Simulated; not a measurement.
Single sheet of InSe (a trial structure of the M2X2 type):

```
In Se
1.0
     4.02703    0.00000    0.00000
    -2.01352    3.48751    0.00000
     0.00000    0.00000   34.00000
In Se
2 2
Cartesian
  0.0000 0.0000 18.3976
  0.0000 0.0000 15.6024
  0.0000 2.3250 19.6932
  0.0000 2.3250 14.3068
```

Computed with an electronic-structure code, DFT PBE+D3(BJ), scalar-relativistic, plane waves, PAW. Plane waves to 420 eV, a k mesh through Γ of 12×12×1 on the computed 8-atom cell and Gaussian smearing (0.02 eV); no spin polarisation. The sheet is isolated along c (Coulomb cut-off).

Two copies are stacked at this cell; shifts count in fractions of a and b, turns are about the origin, and heights relax. Binding counts from two free sheets, negative where bound; one atom of each layer keeps its place in the plane.

Q: What binding, spacing and gap does each stacking have?

A:
| stacking | binding (meV/Å²) | centre to centre (Å) | between outer atoms (Å) | gap (mesh and path) |
| --- | --- | --- | --- | --- |
| Upper layer shifted by (0, 0) | -11.8 | 9.08 | 3.70 | 1.19 eV |
| Upper layer shifted by (0.333, 0.667) | -18.8 | 8.33 | 2.96 | 1.06 eV |
| Upper layer shifted by (0.667, 0.333) | -18.8 | 8.33 | 2.96 | 1.06 eV |
| Upper layer shifted by (0.5, 0) | -17.3 | 8.47 | 3.09 | 1.08 eV |
| Upper layer turned by 180 degrees and shifted by (0, 0) | -19.1 | 8.28 | 2.90 | 1.03 eV |
| Upper layer turned by 180 degrees and shifted by (0.333, 0.667) | -18.4 | 8.38 | 3.01 | 1.08 eV |
| Upper layer turned by 180 degrees and shifted by (0.667, 0.333) | -11.8 | 9.07 | 3.69 | 1.19 eV |
| Upper layer turned by 180 degrees and shifted by (0.5, 0) | -14.4 | 8.72 | 3.34 | 1.12 eV |

Wall-clock times, where recorded: PBE+D3(BJ) cell relaxation (4 atoms), 35 s; PBE+D3(BJ) relaxation (8 runs, 8 atoms), 3 to 10 min each. They ran on 2 threads of Intel Xeon Platinum 8488C (Sapphire Rapids). Launch command: `dft run input.yaml --threads 2 --pin off --max-ram 5120MiB --backend cpu --events-out ev --progress --plain --runs-dir out`. The times give a sense of scale, and aren't a controlled comparison. The hosts were shared, so the times are rough. The program was a development build.
